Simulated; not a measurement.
This SnGe₅Te₆ structure is the end of a relaxation. The cell was found from a structure generator's guess, not taken from experiment.

Theory: DFT PBE, scalar-relativistic, plane waves, PAW. Cutoff 420 eV, Γ-centred mesh, Gaussian smearing, no spin polarisation.

```
Sn Ge Te
1.0
     3.86820   -2.13607    0.00000
     3.86820    2.13607    0.00000
    -0.62942    0.00000   21.07551
Sn Ge Te
1 5 6
Direct
  0.00653 0.00653 0.49761
  0.68995 0.68995 0.16086
  0.35166 0.35166 0.32387
  0.68611 0.68611 0.67150
  0.35761 0.35761 0.83441
  0.02465 0.02465 0.99762
  0.97887 0.97887 0.24749
  0.64480 0.64480 0.40995
  0.31130 0.31130 0.59467
  0.97957 0.97957 0.75726
  0.64742 0.64742 0.92066
  0.31365 0.31365 0.08410
```

The zero of energy is the elements' standard structures at the same level; no fitted shifts are applied. The references include grey tin.

**Question.** What space group does it have?

**Answer.** Cm (No. 8), with Sn and Ge ordered on rock salt sites. Conventional cell: a = 7.736 Å, b = 4.272 Å, c = 21.085 Å, β = 91.7°. Sn is surrounded by 3 Te at 3.04–3.08 Å and 3 Te at 3.31–3.35 Å; Ge on its first site is surrounded by 3 Te at 2.84–2.86 Å and 3 Te at 3.28–3.29 Å; Ge on its second site has 3 Te at 2.86–2.87 Å and 3 Te at 3.25–3.26 Å; Te on its first site is surrounded by 3 Ge at 2.84–2.87 Å and 3 Ge at 3.26–3.28 Å; 8 more sites not described.

**Question.** How far does it lie from the elements in energy?

**Answer.** −0.120 eV/atom. It lies below the elements, which doesn't yet make it stable against other compounds or structures.

**Question.** Is it a metal?

**Answer.** No, the gap on the 10×10×2 mesh is 0.52 eV.

The last run used a 10×10×2 mesh (in the run's order of axes) for its 12-atom cell and Gaussian smearing of 0.02 eV. Spin–orbit coupling, which can matter for Te, is left out. Kohn–Sham gaps at this level usually fall short of measured ones. The missing spin–orbit coupling can work the other way here. The reference form of Te is held partly by dispersion forces, which this level lacks. This cell was reached by moving the atoms of another relaxed cell at random and relaxing again, last within the group found; it had no such test of its own.

Wall-clock times with 12 atoms in the input, where recorded: PBE single point, 8.9 s; PBE cell relaxation, 8.8 min. They ran on 4 threads of Arm Neoverse V1. Launch command: `dft run input.yaml --threads 4 --pin off --max-ram 8192MiB --backend cpu --events-out ev --progress --plain --runs-dir out`. This isn't a like-for-like benchmark. The hosts were shared, and the program was a development build.
